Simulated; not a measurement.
This input for PtSb (rocksalt structure) was spoiled on purpose:

```yaml
crystal:
  lattice:
    - [0.0, 2.7746615681, 2.7746615681]
    - [2.7746615681, 0.0, 2.7746615681]
    - [2.7746615681, 2.7746615681, 0.0]
  atoms:
    - { symbol: Pt, position: [0.5, 0.5, 0.5] }
    - { symbol: Sb, position: [0.0, 0.0, 0.0] }
basis:
  ecutwfc: 420
  ecutrho_ratio: 4
kpoints:
  mp_grid: { grid: [12, 12, 12] }
hamiltonian:
  xc: pbe
scf:
  occupations: { method: gaussian, width: 0.05 }
  NELM: 60
  max_iter: 50
output:
  forces: true
  stress: true
```

Launched as:
```sh
dft run input.yaml --threads 2 --pin off --max-ram 2662MiB --backend cpu --events-out ev --progress --plain --runs-dir out
```

What is wrong with it?

A keyword of another program. Against the sound input: scf.NELM: 60 (the cap on iterations is only a precaution).

What the program printed:

```
Error: YAML parse error: error: line 18 column 3: unknown field `NELM`, expected one of max_iter, algorithm, n_extra_bands, self_checks, convergence, lower_state_search, omitted_lower_state_checks, lower_solution_reach, mixing, occupations, eigensolver, initial_density, exx
  --> <input>:18:3
   |
```

The input was refused before any iteration. Run time: 0.02 s on 2 threads of Arm Neoverse V2, on a shared host, peak memory 0.021 GiB. The run before the change (PBE, 420 eV, 12×12×12 mesh) gave:

| run | P (GPa) | gap on the mesh (eV) | cell moment (μB) | largest force component (eV/Å) |
| --- | --- | --- | --- | --- |
| sound | 0.0 | metal | – | 0.000 |

This is a trial structure; measured cells of the compound in the Crystallography Open Database are in space group P63/mmc.

Of that run: The cell is a metal with an odd number of electrons, and spin polarisation wasn't tried.
